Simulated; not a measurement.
## How far is this SmO from the hull?

Level of theory: DFT PBE, scalar-relativistic, plane waves, PAW, and for the lanthanide a 4f-in-core norm-conserving potential. All cells share a 690 eV cutoff and Γ-centred k meshes spaced at most about 0.3 Å⁻¹ (about 0.25 or finer for metals, 2π included). No spin polarisation.

The zero of energy is the elements' standard structures at the same level (O₂ as a molecule); no fitted shifts are applied.

These are static total energies at zero pressure. In SmO Fm-3m an odd number of valence electrons (the lanthanide is held trivalent, its 4f shell in the core) allows no gap without spin; another valence of the lanthanide, a larger cell or a magnetic state could open one.

The competitors are the elements and 2 reference phases of this chemical system (from databases or known types: Sm2O3, SmO), relaxed at the same level; other known phases may be missing.

The candidate was reached from: ZrAs type (Fm-3m).

```xyz
2
Lattice="0.0000 2.4754 2.4754 2.4754 0.0000 2.4754 2.4754 2.4754 0.0000" Properties=species:S:1:pos:R:3 pbc="T T T"
Sm    2.4754    2.4754    2.4754
O     0.0000    0.0000    0.0000
```

**Question.** Into what would it decompose?

**Answer.** Its formation energy is -2.738 eV/atom. The lowest competing mixture at this composition is this:

| phase | space group | source | share of atoms | ΔE_f (eV/atom) |
| --- | --- | --- | --- | --- |
| Sm | - | element | 0.1667 | 0.000 |
| Sm2O3 | Ia-3 (No. 206) | COD | 0.8333 | -3.434 |

The mixture lies at -2.862 eV/atom, and the candidate lies 124 meV/atom above it. The same end was reached from a cell as deposited in COD. It is metastable at best. Checks: no imaginary mode at Γ (other wave vectors untested). It has the rock salt type.

The lanthanide is trivalent by construction, without f bands, f moments or other valences. The reference runs of the other elements, and any phases without the lanthanide, used 420 eV, which shifts energies against them by under 10 meV/atom. The lanthanide's reference is the lowest of its hcp, dhcp and fcc cells.
